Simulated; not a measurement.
# Strain and the gap of TiS2 (CdI2 type)

TiS2, CdI2 type, relaxed with r2SCAN+rVV10 in a plane-wave code. It is trigonal, P-3m1 (No. 164); conventional cell a = 3.411 Å, c = 5.739 Å, 19.27 Å³ an atom. Ti is surrounded by 6 S at 2.42 Å; S is surrounded by 3 Ti at 2.42 Å.

The axes x, y and z are those of this cell:
```yaml
crystal:
  lattice:
    - [3.41060, 0.00000, 0.00000]
    - [-1.70530, 2.95367, 0.00000]
    - [0.00000, 0.00000, 5.73872]
  atoms:
    - { symbol: Ti, position: [0.00000, 0.00000, 0.00000] }
    - { symbol: S, position: [0.33333, 0.66667, 0.24491] }
    - { symbol: S, position: [0.66667, 0.33333, 0.75509] }
```

Unstrained: HSE06 gives an indirect gap of 0.614 eV, from Γ to L; the least direct gap is 1.158 eV at Γ. Meshes: HSE06 6×6×4. Strains are changes of length per length, and xy shears are angles. After each strain the atoms were relaxed again with r2SCAN+rVV10 within the symmetry that the strain leaves, so tilts or polar shifts that break it weren't tested; points keep the names that they have in the unstrained zone. Spin-unpolarised throughout; all numbers are computed.

Changes of the least gap in eV (an overlap counts as a negative gap):
```
                                      strain  volume change (%)  space group   HSE06
           isotropic -0.33 % on every length               -1.0        P-3m1  -0.051
xy shear, engineering strain (angle) -4.95 %               -0.1          P-1  -0.278
          biaxial +4.56 % in x and y, z held               +9.3        P-3m1  +0.326
```

Isotropic -0.33 % on every length. HSE06: the gap goes from 0.614 to 0.563 eV (-0.051 eV); with HSE06 the top three valence levels at Γ, grouped 2+1 from the top over 188 meV, become 2+1 over 199 meV. For HSE06, dE_g/d ln V = 5.1 eV over this step.

Xy shear, engineering strain (angle) -4.95 %. HSE06: the gap goes from 0.614 to 0.336 eV (-0.278 eV); with HSE06 the top three valence levels at Γ, grouped 2+1 from the top over 188 meV, become 1+1+1 over 412 meV.

Biaxial +4.56 % in x and y, z held. HSE06: the gap goes from 0.614 to 0.940 eV (+0.326 eV); the edges go from Γ → L to (-0.089, 0.042, 0) → L; with HSE06 the top three valence levels at Γ, grouped 2+1 from the top over 188 meV, become 1+2 over 253 meV.

Where an edge lies off the special points, it is a point of the mesh or the k point where a search put PBE's edge or least direct gap, reused for the other functionals, whose own edges may lie a little apart.

Coordinates of k points refer to the reciprocal vectors of the primitive cell of the runs.

The meshes of the hybrids are coarse, so their gaps aren't converged to the digits shown.

The splittings at Γ are without spin-orbit coupling, which regroups them where it is of like size or larger.

Cost: 4 timed runs behind this (HSE06 single point; inputs of 3 atoms) needed 35 s to 5.1 min of wall time each, on 2 to 4 threads of Arm Neoverse V1 (where recorded). Some hosts were shared, so the times are rough. The program was a development build.
